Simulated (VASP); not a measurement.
# IrO2 (rutile prototype) (P4_2/mnm) in VASP: single point with PBE

Aim: the single point of IrO2 (rutile prototype) with PBE.

Everything below comes from runs of VASP 6.6.1. Logs are shortened: lines on timing, memory, paths and dates and some standing lists are left out, and cuts for length are marked.

## 1. The cell of the first run

It takes space group P4_2/mnm (No. 136, tetragonal). The conventional cell has a = 4.537 Å, b = 4.537 Å, c = 3.175 Å, α = 90.00°, β = 90.00°, γ = 90.00°. Ir (site symmetry mmm) has 6 O at 1.98 to 2.01 Å within 2.6 Å. Within 2.6 Å of O (site symmetry m2m) lie 3 Ir at 1.98 to 2.01 Å and 1 O at 2.46 Å.

## 2. Single point, PBE

File INCAR:

```
SYSTEM = IrO2
PREC = Accurate
ENCUT = 520
EDIFF = 1E-7
ISMEAR = -1
SIGMA = 0.1
LREAL = .FALSE.
LASPH = .TRUE.
NELM = 80
ALGO = Normal
ISIF = 2
LWAVE = .FALSE.
LCHARG = .FALSE.
GGA = PE
NBANDS = 30
```

File KPOINTS:

```
regular mesh
0
G
  4 4 5
  0 0 0
```

File POSCAR:

```
IrO2
1.0
    4.5369138000      0.0000000000      0.0000000000
    0.0000000000      4.5369138000      0.0000000000
    0.0000000000      0.0000000000      3.1753297790
Ir O
2 4
Direct
    0.0000000000      0.0000000000      0.0000000000
    0.5000000000      0.5000000000      0.5000000000
    0.3081202310      0.3081202310      0.0000000000
    0.6918797690      0.6918797690      0.0000000000
    0.8081202310      0.1918797690      0.5000000000
    0.1918797690      0.8081202310      0.5000000000
```

Potentials or basis: VASP PAW PBE potentials, release 64 (Ir, O).

Launch:

```sh
$ cat potpaw_PBE.64/Ir/POTCAR potpaw_PBE.64/O/POTCAR > POTCAR
$ mpirun -np 1 vasp_std > vasp.out
```

OUTCAR:

```text
SYSTEM = IrO2
   PREC = Accurate
   ENCUT = 520
   EDIFF = 1E-7
   ISMEAR = -1
   LREAL = .FALSE.
   LASPH = .TRUE.
   NELM = 80
   ISIF = 2
   GGA = PE

 ion  position               nearest neighbor table
   1  0.000  0.000  0.000-   3 1.98   4 1.98   5 2.01   6 2.01   5 2.01   6 2.01
   2  0.500  0.500  0.500-   5 1.98   6 1.98   3 2.01   4 2.01   3 2.01   4 2.01
   3  0.308  0.308  0.000-   1 1.98   2 2.01   2 2.01
   4  0.692  0.692  0.000-   1 1.98   2 2.01   2 2.01
   5  0.808  0.192  0.500-   2 1.98   1 2.01   1 2.01
   6  0.192  0.808  0.500-   2 1.98   1 2.01   1 2.01

  LATTYP: Found a simple tetragonal cell.
 ALAT       =     4.5369138000
 C/A-ratio  =     0.6998876150

  Lattice vectors:

 A1 = (   4.5369138000,   0.0000000000,   0.0000000000)
 A2 = (   0.0000000000,   4.5369138000,   0.0000000000)
 A3 = (   0.0000000000,   0.0000000000,   3.1753297790)

Analysis of symmetry for initial positions (statically):
=====================================================================
 Subroutine PRICEL returns:
 Original cell was already a primitive cell.

 Routine SETGRP: Setting up the symmetry group for a
 simple tetragonal supercell.

 Subroutine GETGRP returns: Found 16 space group operations
 (whereof  8 operations were pure point group operations)
 out of a pool of 16 trial point group operations.

The static configuration has the point symmetry D_2h.
 The point group associated with its full space group is D_4h.

Analysis of symmetry for dynamics (positions and initial velocities):
=====================================================================
 Subroutine PRICEL returns:
 Original cell was already a primitive cell.

 Routine SETGRP: Setting up the symmetry group for a
 simple tetragonal supercell.

 Subroutine GETGRP returns: Found 16 space group operations
 (whereof  8 operations were pure point group operations)
 out of a pool of 16 trial point group operations.

The dynamic configuration has the point symmetry D_2h.
 The point group associated with its full space group is D_4h.

 Subroutine INISYM returns: Found 16 space group operations
 (whereof  8 operations are pure point group operations),
 and found     1 'primitive' translations

----------------------------------------------------------------------------------------

                                     Primitive cell

  volume of cell :      65.3597

  direct lattice vectors                    reciprocal lattice vectors
     4.536913800  0.000000000  0.000000000     0.220414150  0.000000000  0.000000000
     0.000000000  4.536913800  0.000000000     0.000000000  0.220414150  0.000000000
     0.000000000  0.000000000  3.175329779     0.000000000  0.000000000  0.314927919

  length of vectors
     4.536913800  4.536913800  3.175329779     0.220414150  0.220414150  0.314927919

  position of ions in fractional coordinates (direct lattice)
     0.000000000  0.000000000  0.000000000
     0.500000000  0.500000000  0.500000000
     0.308120231  0.308120231  0.000000000
     0.691879769  0.691879769  0.000000000
     0.808120231  0.191879769  0.500000000
     0.191879769  0.808120231  0.500000000

  ion indices of the primitive-cell ions
   primitive index   ion index
                 1           1
                 2           2
                 3           3
                 4           4
                 5           5
                 6           6

----------------------------------------------------------------------------------------

 KPOINTS: regular mesh

Automatic generation of k-mesh.
 Grid dimensions read from file:
 generate k-points for:    4    4    5

 Generating k-lattice:

  Cartesian coordinates                     Fractional coordinates (reciprocal lattice)
     0.055103538  0.000000000  0.000000000     0.250000000  0.000000000  0.000000000
     0.000000000  0.055103538  0.000000000     0.000000000  0.250000000  0.000000000
     0.000000000  0.000000000  0.062985584     0.000000000  0.000000000  0.200000000

  Length of vectors
     0.055103538  0.055103538  0.062985584

  Shift w.r.t. Gamma in fractional coordinates (k-lattice)
     0.000000000  0.000000000  0.000000000

 Subroutine IBZKPT returns following result:
 ===========================================

 Found     18 irreducible k-points:

 Following reciprocal coordinates:
            Coordinates               Weight
  0.000000  0.000000  0.000000      1.000000
  0.250000  0.000000  0.000000      4.000000
  0.500000  0.000000  0.000000      2.000000
  0.250000  0.250000  0.000000      4.000000
  0.500000  0.250000  0.000000      4.000000
  0.500000  0.500000  0.000000      1.000000
[... 10 lines left out ...]
  0.500000  0.250000  0.400000      8.000000
  0.500000  0.500000  0.400000      2.000000
   k-points           NKPTS =     18   k-points in BZ     NKDIM =     18   number of bands    NBANDS=     30
   number of dos      NEDOS =    301   number of ions     NIONS =      6
   total plane-waves  NPLWV =  31104
   dimension x,y,z NGX =    36 NGY =   36 NGZ =   24
   dimension x,y,z NGXF=    72 NGYF=   72 NGZF=   48
   ions per type =               2   4
   NGX,Y,Z   is equivalent  to a cutoff of  13.19, 13.19, 12.57 a.u.
   NGXF,Y,Z  is equivalent  to a cutoff of  26.38, 26.38, 25.13 a.u.
 SYSTEM =  IrO2
   PREC   = accura    normal or accurate (medium, high low for compatibility)
   ISTART =      0    job   : 0-new  1-cont  2-samecut
   ICHARG =      2    charge: 1-file 2-atom 10-const
   ISPIN  =      1    spin polarized calculation?
   LNONCOLLINEAR =      F non collinear calculations
   LSORBIT =      F    spin-orbit coupling
   LASPH  =      T    aspherical Exc in radial PAW
   ENCUT  =  520.0 eV  38.22 Ry    6.18 a.u.   8.44  8.44  5.90*2*pi/ulx,y,z
   NELM   =     80;   NELMIN=  2; NELMDL= -5     # of ELM steps
   EDIFF  = 0.1E-06   stopping-criterion for ELM
   LREAL  =      F    real-space projection
   EDIFFG = 0.1E-05   stopping-criterion for IOM
   NSW    =      0    number of steps for IOM
   IBRION =     -1    ionic relax: 0-MD 1-quasi-New 2-CG
   NFREE  =      0    steps in history (QN), initial steepest desc. (CG)
   ISIF   =      2    stress and relaxation
   ISYM   =      2    0-nonsym 1-usesym 2-fastsym
   POTIM  = 0.5000    time-step for ionic-motion
   TEBEG  =    0.0;   TEEND  =   0.0 temperature during run
   PSTRESS=    0.0 pullay stress
   NELECT =      42.0000    total number of electrons
   NUPDOWN=      -1.0000    fix difference up-down
   EMIN   =  10.00;   EMAX   =-10.00  energy-range for DOS
   EFERMI =   0.00;   METHOD = LEGACY
   ISMEAR =    -1;   SIGMA  =   0.10  broadening in eV -4-tet -1-fermi 0-gaus
   EFERMI_NEDOS =   21; number of points for ismear=-14 and -15
   IALGO  =     38    algorithm
   IMIX   =      4    mixing-type and parameters
     AMIX     =   0.40;   BMIX     =  1.00
     AMIX_MAG =   1.60;   BMIX_MAG =  1.00
  volume/ion in A,a.u.               =      10.89        73.51
  Fermi-wavevector in a.u.,A,eV,Ry     =   1.412715  2.669645 27.154022  1.995764
  Thomas-Fermi vector in A             =   2.534435
   LORBIT       =      0    0 simple, 1 ext, 2 COOP (PROOUT), +10 PAW based schemes
   GGA     = PE    functional components
   LHFCALC =     F    Hartree Fock is set to
   AEXX    =    0.0000 exact exchange contribution
   IVDW    =     0    specifies the selected vdW correction
   LEPSILON=     F    determine dielectric tensor
   LRPA    =     F    only Hartree local field effects (RPA)
 non-spin polarized calculation
  energy-cutoff  :      520.00
  volume of cell :       65.36
 maximum number of plane-waves:      1774
 NGX is ok and might be reduce to    36
   NGX = 17   NGY = 17   NGZ = 11

 number of electron      41.9999999 magnetization

 Free energy of the ion-electron system (eV)
  ---------------------------------------------------
  ext. energy  EPLUGINS =         0.00000000
  ---------------------------------------------------
  free energy    TOTEN  =       -42.32054043 eV

  energy without entropy =      -42.22479976  energy(sigma->0) =      -42.27267009

 E-fermi :   5.8957     XC(G=0): -11.8861

 val. band max:        5.8910809927   @ k =   0.5000   0.2500   0.0000
 cond. band min:       5.9621733102   @ k =   0.5000   0.2500   0.4000
 fundamental gap:      0.0710923175
 Fermi energy:         5.8957162253

 k-point     1 :       0.0000    0.0000    0.0000
  band No.  band energies     occupation
      1     -15.1225      2.00000
      2     -13.9532      2.00000
      3     -12.9496      2.00000
      4     -12.9496      2.00000
      5      -3.7302      2.00000
      6      -3.4795      2.00000
[... 22 lines left out ...]
     29      14.4198      0.00000
     30      17.5409      0.00000

 k-point     2 :       0.2500    0.0000    0.0000
  band No.  band energies     occupation
      1     -14.8943      2.00000
      2     -13.9526      2.00000
      3     -13.2038      2.00000
      4     -13.0752      2.00000
      5      -3.1601      2.00000
      6      -3.0382      2.00000
[... 22 lines left out ...]
     29      14.7275      0.00000
     30      17.0946      0.00000

 k-point     3 :       0.5000    0.0000    0.0000
  band No.  band energies     occupation
      1     -14.3285      2.00000
      2     -14.3285      2.00000
      3     -13.3064      2.00000
      4     -13.3064      2.00000
      5      -2.3166      2.00000
      6      -2.3166      2.00000
[... 22 lines left out ...]
     29      15.8275      0.00000
     30      15.8275      0.00000

 k-point     4 :       0.2500    0.2500    0.0000
  band No.  band energies     occupation
      1     -14.7532      2.00000
      2     -14.0369      2.00000
      3     -13.3397      2.00000
      4     -13.0192      2.00000
      5      -3.5973      2.00000
      6      -2.2896      2.00000
[... 418 lines left out ...]
     29      16.5795      0.00000
     30      16.7314      0.00000

 k-point    17 :       0.5000    0.2500    0.4000
  band No.  band energies     occupation
      1     -13.7992      2.00000
      2     -13.7992      2.00000
      3     -13.4514      2.00000
      4     -13.4514      2.00000
      5      -2.3145      2.00000
      6      -2.3145      2.00000
[... 22 lines left out ...]
     29      16.2067      0.00000
     30      16.2067      0.00000

 k-point    18 :       0.5000    0.5000    0.4000
  band No.  band energies     occupation
      1     -13.7287      2.00000
      2     -13.7287      2.00000
      3     -13.5137      2.00000
      4     -13.5137      2.00000
      5      -2.3648      2.00000
      6      -2.3648      2.00000
[... 22 lines left out ...]
     29      15.4576      0.00000
     30      15.4576      0.00000

------------------------ aborting loop because EDIFF is reached ----------------------------------------

  FORCE on cell =-STRESS in cart. coord.  units (eV):
  Direction    XX          YY          ZZ          XY          YZ          ZX
  --------------------------------------------------------------------------------------
  -------------------------------------------------------------------------------------
  Total        0.6007120      0.6007120      1.2429783      0.0000000      0.0000000      0.0000000
  in kB       14.7253956     14.7253956     30.4694240      0.0000000      0.0000000      0.0000000
  external PRESSURE =      19.9734051 kB  Pullay stress =       0.0000000 kB

 VOLUME and BASIS-vectors are now :
 -----------------------------------------------------------------------------
  energy-cutoff  :      520.00
  volume of cell :       65.36
      direct lattice vectors                 reciprocal lattice vectors
     4.536913800  0.000000000  0.000000000     0.220414150  0.000000000  0.000000000
     0.000000000  4.536913800  0.000000000     0.000000000  0.220414150  0.000000000
     0.000000000  0.000000000  3.175329779     0.000000000  0.000000000  0.314927919

 POSITION                                       TOTAL-FORCE (eV/Angst)
 -----------------------------------------------------------------------------------
      0.00000      0.00000      0.00000         0.000000      0.000000      0.000000
      2.26846      2.26846      1.58766         0.000000      0.000000      0.000000
      1.39791      1.39791      0.00000         0.039885      0.039885     -0.000000
      3.13900      3.13900      0.00000        -0.039885     -0.039885      0.000000
      3.66637      0.87054      1.58766         0.039885     -0.039885      0.000000
      0.87054      3.66637      1.58766        -0.039885      0.039885     -0.000000
 -----------------------------------------------------------------------------------
    total drift:                                0.000000     -0.000000      0.000000

  FREE ENERGIE OF THE ION-ELECTRON SYSTEM (eV)
  ---------------------------------------------------
  free  energy   TOTEN  =       -42.3205404310 eV

  energy  without entropy=      -42.2247997581  energy(sigma->0) =      -42.27267009
```

Run time: 43 s. Hardware: 1 thread of Intel Xeon 8259CL, shared host; peak memory 0.19 GiB.

What came out:

| Item | Value |
| --- | --- |
| Free energy | -42.3205 eV |
| Pressure | 2.0 GPa |
| Largest force | 0.056 eV/Å |
| Band gap on the k mesh | zero (band 21 reaches 6.29 eV, above the bottom of band 22 at 5.30 eV) |

Forces on the atoms (eV/Å):
```
Ir   0.000  0.000  0.000
Ir   0.000  0.000  0.000
O    0.040  0.040  0.000
O   -0.040 -0.040  0.000
O    0.040 -0.040  0.000
O   -0.040  0.040  0.000
```

Stress tensor (GPa, compression positive):
```
1.47 0.00 0.00
0.00 1.47 0.00
0.00 0.00 3.05
```

Caveat: the k points lie up to 0.40 Å⁻¹ apart; spin-orbit coupling is left out, which moves the levels of the heavy elements.
